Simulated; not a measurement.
Relaxing CsSn₃W

These are results of DFT PBE, scalar-relativistic, plane waves, PAW, not measurements. Cutoff 420 eV, Γ-centred k mesh, Gaussian smearing, no spin polarisation in the final step.

The start puts CsSn₃W on the cubic perovskite structure type (Pm-3m, No. 221), with Cs in place of Sr, W in place of Ti, Sn in place of O, at a guessed volume.

```
Cs Sn W
1.0
     5.08406    0.00000    0.00000
     0.00000    5.08406    0.00000
     0.00000    0.00000    5.08406
Cs Sn W
1 3 1
Cartesian
  0.0000 0.0000 0.0000
  0.0000 2.5420 2.5420
  2.5420 0.0000 2.5420
  2.5420 2.5420 0.0000
  2.5420 2.5420 2.5420
```

Cell and atoms relax at zero pressure; the relaxation can't lower the symmetry of the start. After a coarse first stage the cell is made exact in the group found at 0.06 Å.

Formation energies are uncorrected and refer to the elements' standard structures at the same level.

Q: Describe the relaxed structure.

A: It keeps Pm-3m (No. 221). The result still has the cubic perovskite structure. Conventional cell: a = 5.389 Å. Cs is coordinated by 12 Sn at 3.81 Å; Sn has 2 W at 2.69 Å; W is coordinated by 6 Sn at 2.69 Å.

```
Cs Sn W
1.0
     5.38885    0.00000    0.00000
     0.00000    5.38885    0.00000
     0.00000    0.00000    5.38885
Cs Sn W
1 3 1
Direct
  0.00000 0.00000 0.00000
  0.00000 0.50000 0.50000
  0.50000 0.00000 0.50000
  0.50000 0.50000 0.00000
  0.50000 0.50000 0.50000
```

Q: What are its volume, energy, density and gap?

A: The volume per atom is 31.30 Å³, the density is 7.14 g/cm³ and the energy over the elements is 0.19 eV/atom. The gap on the 8×8×8 mesh is 0 eV (a metal).

The final run used a 8×8×8 mesh on its 5-atom cell and 0.10 eV smearing. For metals, differences of a few meV/atom aren't resolved. Spin–orbit coupling is left out. A later test with randomly moved atoms came back to it.

Cost: 5 runs of about 3 core-minutes in all, on Arm Neoverse V2 (shared hosts).